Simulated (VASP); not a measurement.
**VASP 6.6.1 run: MgTe**

INCAR

```
PREC = Accurate
ISIF = 2
METAGGA = RSCAN
LREAL = .TRUE.
NSW = 0
EDIFF = 1E-7
ISMEAR = -1
NELM = 81
NBANDS = 11
LCHARG = .FALSE.
SIGMA = 0.02
ENCUT = 520
IBRION = -1
LWAVE = .FALSE.
LASPH = .TRUE.
```

KPOINTS

```
KPOINTS created by Atomic Simulation Environment
0
Gamma
8 8 8
0 0 0
```

POSCAR

```
Mg Te
 1.0000000000000000
     0.0000000000000000    2.9754042787000001    2.9754042787000001
     2.9456502359000001    0.0000000000000000    2.9754042787000001
     2.9456502359000001    2.9754042787000001    0.0000000000000000
 Mg  Te
   1   1
Cartesian
  0.0000000000000000  0.0000000000000000  0.0000000000000000
  2.9456502359000001  2.9754042787000001  2.9754042787000001
```

The recommended PBE PAW datasets give the neutral cell 8 valence electrons.

Command

```
mpirun -np 1 vasp_std
```

How does this run end, and what does it give?

It converged. Results: gap between bands v and c on the k mesh 0.84 eV; least direct gap on the k mesh 2.75 eV; pressure 0.0 GPa. Band v is the last that the valence electrons fill when counted band by band, and c is the next.

OSZICAR

```
N       E                     dE             d eps       ncg     rms          rms(c)
DAV:   1    -0.265938624309E+02   -0.26594E+02   -0.32222E+03  1314   0.578E+02
DAV:   2    -0.527855112373E+02   -0.26192E+02   -0.24615E+02  1574   0.853E+01
DAV:   3    -0.540852180030E+02   -0.12997E+01   -0.12975E+01  1683   0.204E+01
DAV:   4    -0.540977254815E+02   -0.12507E-01   -0.12507E-01  1518   0.239E+00
DAV:   5    -0.540979505754E+02   -0.22509E-03   -0.22509E-03  1583   0.308E-01    0.310E+00
DAV:   6    -0.530656482915E+02    0.10323E+01   -0.35614E-01  1349   0.319E+00    0.247E+00
DAV:   7    -0.530517235347E+02    0.13925E-01   -0.21441E-01  1461   0.204E+00    0.864E-01
DAV:   8    -0.530530393678E+02   -0.13158E-02   -0.77118E-03  1480   0.494E-01    0.389E-01
DAV:   9    -0.530533361052E+02   -0.29674E-03   -0.10513E-03  1505   0.233E-01    0.156E-01
DAV:  10    -0.530533493710E+02   -0.13266E-04   -0.30330E-05  1489   0.418E-02    0.589E-02
DAV:  11    -0.530533559223E+02   -0.65513E-05   -0.32721E-06  1459   0.140E-02    0.103E-02
DAV:  12    -0.530533550384E+02    0.88395E-06   -0.34002E-07  1486   0.258E-03    0.460E-03
DAV:  13    -0.530533548658E+02    0.17264E-06   -0.27654E-08   802   0.107E-03    0.404E-04
DAV:  14    -0.530533548520E+02    0.13744E-07   -0.22147E-09   754   0.297E-04
   1 F= -.53053355E+02 E0= -.53053355E+02  d E =-.789218E-11
```

On sound settings PBE gives a gap of 0.38 eV on its mesh and a pressure of 1.0 GPa for the intended cell.

The VASP run behind this (2 atoms in its input) took 82 s of wall time on one MPI rank of Intel Xeon Platinum 8488C. The host was shared, so the time is rough.
